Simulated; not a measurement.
Two free-standing sheets computed with a plane-wave code: LiH (honeycomb monolayer, relaxed with r2SCAN, a = 3.088 Å); TiSi2N4 (MoSi2N4-type monolayer, relaxed with r2SCAN, a = 2.933 Å). Levels count from the vacuum; they are Kohn-Sham or hybrid levels of free sheets, without interface dipoles, strain from stacking or quasiparticle shifts. Simulated, non-magnetic, generated structures, which need not be known phases.

```tsv
level	LiH valence top (eV)	LiH conduction bottom (eV)	TiSi2N4 valence top (eV)	TiSi2N4 conduction bottom (eV)
PBE	-5.33	-1.85	-5.89	-5.27
r2SCAN	-5.58	-1.55	-6.18	-5.25
HSE06	-6.10	-1.62	-6.69	-5.07
PBE0	-6.50	-1.29	-7.06	-4.73
```

(1) Work out the band offsets of the pair with HSE06.

(2) Which type of alignment is that, and where do carriers collect?

(3) What is the lattice mismatch?

(4) Do the edges of TiSi2N4 straddle the water redox levels at pH 0, −4.44 and −5.67 eV?

## Answers

(1) Valence offset: -6.10 − (-6.69) = 0.59 eV, with LiH on top. Conduction offset: |-1.62 − (-5.07)| = 3.45 eV, with TiSi2N4 lower.

(2) Type II: holes collect in LiH and electrons in TiSi2N4, across an interlayer gap of -5.07 − (-6.10) = 1.03 eV. All levels in the table give this type.

(3) (2.933 − 3.088)/3.088 = -5.0 %, so a stack forms a moiré pattern or strains both layers.

(4) The conduction bottom, -5.07 eV, lies 0.63 eV below H⁺/H₂, and the valence top, -6.69 eV, 1.02 eV below O₂/H₂O: no.

The meshes of the hybrids are coarse, so their gaps aren't converged to the digits shown.

For some runs the program warns that the potential is rough where the density is thin, which bears on empty states near the vacuum.

Timing: 12 timed runs behind this (inputs of 2 to 7 atoms) took 2.1 s to 4.1 min of wall time each (median 9.7 s), on 2 to 4 threads of AMD EPYC 7R13 (Zen 3) or Intel Xeon at 2.5 GHz (Skylake/Cascade Lake), plus one NVIDIA H100 GPU for 4 of the runs. The hosts were shared, and the program was a development build.
